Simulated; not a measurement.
Two states of KNiO$_{2}$

```
CELL_PARAMETERS angstrom
3.92049 -0.01693 0.02736
-0.01693 3.83395 0.02643
0.05677 0.05484 7.66010
ATOMIC_POSITIONS crystal
O 0.73618 0.25486 0.00161
O 0.24914 0.72153 0.99265
K 0.21684 0.26249 0.65117
K 0.74804 0.74524 0.34316
Ni 0.24535 0.22676 0.07374
Ni 0.77776 0.78170 0.92756
O 0.22459 0.24945 0.33182
O 0.75203 0.74035 0.69330
```

The numbers come from plane-wave PAW DFT: r2SCAN, with U_eff = 5.99 eV on Ni d (all-electron-ortho-atomic projectors), 500 eV, 5×5×3 (shifted by 0, 0, 0.5 steps) k points, fermi-dirac occupations (width 0.0189 eV). Nothing was relaxed. The cell carries a charge of +2 e on a uniform background.

State A: Ni5 up, Ni6 up, O7 up, O8 up (collinear spin). State B: Ni5 down, Ni6 up, O7 down, O8 up (collinear spin).

Problem. Compare the two self-consistent states.

Solution. State A is lower by 9.9 meV an atom at zero smearing. So small a gap isn't resolved on this mesh where a state is a metal.

```
state  free energy (meV/atom)  largest moment in a small sphere (μB)  net moment (μB/cell)  gap on mesh (eV)  pressure (GPa)  largest force (eV/Å)
    A                     0.0                                   1.73                  6.01             metal             n/a                  2.06
    B                     9.9                                   1.75                  0.54             metal             n/a                  1.97
```

Origin: a cell with some sites substituted, so it need not be a known compound. Caveats: another magnetic order, which this cell may not hold, can open a gap; the k mesh is coarse if the cell is a metal; atoms or cell far from equilibrium; charged cell with a uniform background.

Of two timed runs behind this (inputs of 8 atoms), the shorter took 3 min of wall time and the longer 3.9 min, on one thread (processor not recorded). The program was a development build.
